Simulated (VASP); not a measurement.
# BaTiO₃: training a force field on the fly

BaTiO₃, Pm-3m (no. 221), 40 atoms in the cell. PBE, machine-learned force field trained on the fly; PAW potentials Ba_sv, Ti, O (PBE set).

## Input

INCAR.step1:
```
PREC = Normal ; ENCUT = 450
EDIFF = 1E-5 ; LREAL = Auto
ALGO = Fast ; NELMIN = 4
NELM = 100 ; ISYM = 0
ISMEAR = 0 ; SIGMA = 0.05
LWAVE = F ; LCHARG = F
IBRION = 0 ; ISIF = 2
TEBEG = 750 ; POTIM = 2.0
RANDOM_SEED = 188887 0 0 ; MDALGO = 1
ANDERSEN_PROB = 0.1 ; NSW = 80
ML_LMLFF = T ; ML_MODE = train
ML_CTIFOR = 1E-6 ; ML_ICRITERIA = 0
ML_NMDINT = 1
```

INCAR.step2:
```
PREC = Normal ; ENCUT = 450
EDIFF = 1E-5 ; LREAL = Auto
ALGO = Fast ; NELMIN = 4
NELM = 100 ; ISYM = 0
ISMEAR = 0 ; SIGMA = 0.05
LWAVE = F ; LCHARG = F
IBRION = 0 ; ISIF = 2
TEBEG = 450 ; POTIM = 2.0
RANDOM_SEED = 845044 0 0 ; MDALGO = 3
LANGEVIN_GAMMA = 10 10 10 ; NSW = 1500
TEEND = 938 ; ML_LMLFF = T
ML_MODE = train ; ML_CTIFOR = 0.02
```

INCAR.step3:
```
PREC = Normal ; ENCUT = 450
EDIFF = 1E-5 ; LREAL = Auto
ALGO = Fast ; NELMIN = 4
NELM = 100 ; ISYM = 0
ISMEAR = 0 ; SIGMA = 0.05
LWAVE = F ; LCHARG = F
ML_LMLFF = T ; ML_MODE = refit
```

INCAR.step4:
```
PREC = Normal ; ENCUT = 450
ISYM = 0 ; ISMEAR = 0
SIGMA = 0.05 ; LWAVE = F
LCHARG = F ; ML_LMLFF = T
ML_MODE = run ; NWRITE = 2
IBRION = -1 ; NSW = 0
```

INCAR.step5:
```
PREC = Normal ; ENCUT = 450
EDIFF = 1E-5 ; LREAL = Auto
ALGO = Fast ; NELMIN = 4
NELM = 100 ; ISYM = 0
ISMEAR = 0 ; SIGMA = 0.05
LWAVE = F ; LCHARG = F
```

INCAR.step6:
```
PREC = Normal ; ENCUT = 450
ISYM = 0 ; ISMEAR = 0
SIGMA = 0.05 ; LWAVE = F
LCHARG = F ; ML_LMLFF = T
ML_MODE = run ; NWRITE = 0
IBRION = 2 ; NSW = 300
EDIFFG = -2E-4 ; ISIF = 2
```

INCAR.step9, as INCAR.step6 but for:
```
- IBRION = 2
- NSW = 300
- EDIFFG = -2E-4
+ IBRION = 6
+ NFREE = 2
+ POTIM = 0.01
+ NSW = 1
+ PHON_LMC = T
+ PHON_NSTRUCT = -1
```

KPOINTS:
```
k-points
0
Gamma
  1 1 1
```

POSCAR.step1:
```
BaTiO3
1.0
    8.0120000000      0.0000000000      0.0000000000
    0.0000000000      8.0120000000      0.0000000000
    0.0000000000      0.0000000000      8.0120000000
Ba Ti O
8 8 24
Direct
    0.2411990000      0.2523380000      0.2546081300
    0.2490241700      0.2493680500      0.7540951200
    0.2421732900      0.7506337000      0.2504608100
    0.2457671200      0.7495604600      0.7555089100
    0.7507432700      0.2486055400      0.2538368200
    0.7501983800      0.2462940900      0.7601737300
    0.7512460700      0.7471622000      0.2528827800
    0.7516874200      0.7613068900      0.7504426900
    0.0047271900     -0.0021678200     -0.0020239500
    0.0145820800     -0.0083831200      0.4984425000
    0.0017105300      0.4928963500     -0.0097327200
   -0.0030632300      0.5084860700      0.4939854700
    0.5031916200      0.0011369300     -0.0044023800
    0.5024616500      0.0073014900      0.5038974000
    0.4938381400      0.4993067400     -0.0011020000
    0.4965254700      0.4917543400      0.4992766900
   -0.0170379000     -0.0000495700      0.2399745900
   -0.0020296300      0.0010668500      0.7630046300
    0.0039824300      0.4941592100      0.2464688800
    0.0058659100      0.4909511200      0.7535821000
    0.4963115200      0.0079246500      0.2472159800
    0.5136947000     -0.0074502000      0.7518255700
    0.5034085100      0.5030262700      0.2574157800
    0.5015734900      0.4876141600      0.7614106000
    0.0052942900      0.2551916100      0.0010709300
    0.0010098400      0.2514596100      0.5040100400
    0.0015555200      0.7578852500     -0.0042324900
    0.0089188800      0.7627371100      0.5023785200
    0.4910140100      0.2498780500      0.0001201700
    0.5013375900      0.2490042500      0.5024675100
    0.5083808700      0.7545276900     -0.0069054500
    0.4863601000      0.7370728600      0.5066448100
    0.2595816000      0.0035548500     -0.0057836800
    0.2366006000     -0.0084152600      0.5079794400
    0.2564702800      0.5069667500     -0.0013901700
    0.2400631300      0.5059492800      0.5006045300
    0.7619952600      0.0051210100     -0.0039211600
    0.7445796500     -0.0052091000      0.5027923100
    0.7499979400      0.5050225200     -0.0012560000
    0.7452850800      0.5084255600      0.4988584900
```

Commands (each step's output is kept before the next begins):
```
cat potpaw_PBE.64/Ba_sv/POTCAR potpaw_PBE.64/Ti/POTCAR potpaw_PBE.64/O/POTCAR > POTCAR
cp INCAR.step1 INCAR
cp POSCAR.step1 POSCAR
mpirun -np 8 vasp_gam > vasp.out
cp ML_ABN ../ML_AB
cp CONTCAR POSCAR
cp ../ML_AB ML_AB
cp INCAR.step2 INCAR
mpirun -np 8 vasp_gam > vasp.out
cp ML_ABN ../ML_AB
cp CONTCAR POSCAR
cp ../ML_AB ML_AB
cp INCAR.step3 INCAR
mpirun -np 8 vasp_gam > vasp.out
cp ML_FFN ../ML_FF
cp ../ML_FF ML_FF
rm ML_AB
cp INCAR.step4 INCAR
mpirun -np 8 vasp_gam > vasp.out
cp INCAR.step5 INCAR
mpirun -np 8 vasp_gam > vasp.out
cp INCAR.step6 INCAR
mpirun -np 8 vasp_gam > vasp.out
cp CONTCAR ../POSCAR.min
cp CONTCAR POSCAR
cp INCAR.step5 INCAR
mpirun -np 8 vasp_gam > vasp.out
cp INCAR.step4 INCAR
mpirun -np 8 vasp_gam > vasp.out
cp INCAR.step9 INCAR
mpirun -np 8 vasp_gam > vasp.out
cp DYNMATFULL ../DYNMATFULL
```

## Result

- Force error of the fit (eV/Å): 0.065
- Energy error of the fit (eV/atom): 0.0015
- DFT steps: 174

The training runs are MD at 450 to 938 K, 3.2 ps in all.

Between the last frame of the training run and the structure relaxed on the force field, the force field gives 5.343 eV and DFT 5.267 eV.

So the force field is off by 0.08 eV there.

ML_LOGFILE.step1:
```
# STATUS This line describes the overall status of each step.
# STATUS
# STATUS nstep ..... MD time step or input structure counter
# STATUS state ..... One-word description of step action
# STATUS             - "accurate"  (1) : Errors are low, force field is used
# STATUS             - "threshold" (2) : Errors exceeded threshold, structure is sampled from ab initio
# STATUS             - "learning"  (3) : Stored configurations are used for training force field
# STATUS             - "critical"  (4) : Errors are high, ab initio sampling and learning is enforced
# STATUS             - "predict"   (5) : Force field is used in prediction mode only, no error checking
# STATUS             - "predfast"  (6) : Prediction mode only, no error checking, no error estimates
# STATUS             - "interval"  (7) : Errors exceeded threshold, but too close to last sampling (ML_NMDINT)
# STATUS is ........ Integer representation of above one-word description (integer in parenthesis)
# STATUS doabin .... Perform ab initio calculation (T/F)
# STATUS iff ....... Force field available (T/F, False after startup hints to possible convergence problems)
[... 34 lines left out ...]
BEEF                   77   7.78875815E-06   4.53839955E-02   2.05192739E-02   1.00000000E-06   8.69888677E-01   5.66869956E-01
BEEF                   78   7.65625694E-06   4.37002459E-02   1.98694609E-02   1.00000000E-06   8.34982555E-01   5.50565244E-01
BEEF                   79   7.54957879E-06   4.45929221E-02   1.94045062E-02   1.00000000E-06   8.45151269E-01   5.56159145E-01
BEEF                   80   7.31855248E-06   4.37096232E-02   1.88585075E-02   1.00000000E-06   8.38983912E-01   5.45206507E-01
ERR                    77   1.58161421E-03   9.67527231E-02   1.54356030E+00
ERR                    78   1.58381404E-03   9.70093335E-02   1.57297886E+00
ERR                    79   1.59307094E-03   9.73911278E-02   1.62870126E+00
ERR                    80   1.60267015E-03   9.64589110E-02   1.64395664E+00
```

ML_LOGFILE.step2:
```
# STATUS This line describes the overall status of each step.
# STATUS
# STATUS nstep ..... MD time step or input structure counter
# STATUS state ..... One-word description of step action
# STATUS             - "accurate"  (1) : Errors are low, force field is used
# STATUS             - "threshold" (2) : Errors exceeded threshold, structure is sampled from ab initio
# STATUS             - "learning"  (3) : Stored configurations are used for training force field
# STATUS             - "critical"  (4) : Errors are high, ab initio sampling and learning is enforced
# STATUS             - "predict"   (5) : Force field is used in prediction mode only, no error checking
# STATUS             - "predfast"  (6) : Prediction mode only, no error checking, no error estimates
# STATUS             - "interval"  (7) : Errors exceeded threshold, but too close to last sampling (ML_NMDINT)
# STATUS is ........ Integer representation of above one-word description (integer in parenthesis)
# STATUS doabin .... Perform ab initio calculation (T/F)
# STATUS iff ....... Force field available (T/F, False after startup hints to possible convergence problems)
[... 34 lines left out ...]
BEEF                 1497   7.41519568E-06   4.89956512E-02   1.85761208E-02   5.10864924E-02   9.83236356E-01   6.94640621E-01
BEEF                 1498   7.77875247E-06   5.57688320E-02   1.94030712E-02   5.10864924E-02   1.01300887E+00   7.08996034E-01
BEEF                 1499   8.18317332E-06   6.26921377E-02   2.01887723E-02   5.10864924E-02   1.03773519E+00   7.25302750E-01
BEEF                 1500   8.17787246E-06   6.41065938E-02   1.99324474E-02   5.16052383E-02   9.56256897E-01   6.65484080E-01
ERR                  1350   2.63912956E-03   8.06297566E-02   1.44032200E+00
ERR                  1451   2.63337652E-03   8.08635216E-02   1.51117000E+00
ERR                  1457   2.64504858E-03   8.09994059E-02   1.49612328E+00
ERR                  1500   2.65288591E-03   8.10476425E-02   1.49941284E+00
```

ML_LOGFILE.step3:
```
# STATUS This line describes the overall status of each step.
# STATUS
# STATUS nstep ..... MD time step or input structure counter
# STATUS state ..... One-word description of step action
# STATUS             - "accurate"  (1) : Errors are low, force field is used
# STATUS             - "threshold" (2) : Errors exceeded threshold, structure is sampled from ab initio
# STATUS             - "learning"  (3) : Stored configurations are used for training force field
# STATUS             - "critical"  (4) : Errors are high, ab initio sampling and learning is enforced
# STATUS             - "predict"   (5) : Force field is used in prediction mode only, no error checking
# STATUS             - "predfast"  (6) : Prediction mode only, no error checking, no error estimates
# STATUS             - "interval"  (7) : Errors exceeded threshold, but too close to last sampling (ML_NMDINT)
# STATUS is ........ Integer representation of above one-word description (integer in parenthesis)
# STATUS doabin .... Perform ab initio calculation (T/F)
# STATUS iff ....... Force field available (T/F, False after startup hints to possible convergence problems)
[... 20 lines left out ...]
# BEEF bee_ave_stress ... Bayesian error estimate of stresses (average) (kB)
# BEEF              nstep       bee_energy    bee_max_force    bee_ave_force        threshold   bee_max_stress   bee_ave_stress
# BEEF                  2                3                4                5                6                7                8
# SPRSC This line shows the results of sparsification regarding the number
# SPRSC of reference structures and local reference configurations.
# SPRSC
STATUS                  0  learning  3      T      F         0         0
STATUS                  1  accurate  1      F      T         1         1
SPRSC                   0       173       173 Ba       233       233 Ti       264       264 O        773       773
ERR                     0   1.54810309E-03   6.45141294E-02   1.20218977E+00
```

VASP 6.6.1 took 1110 s on 8 cores (AMD EPYC 9R45 (Zen 5)), a shared host.
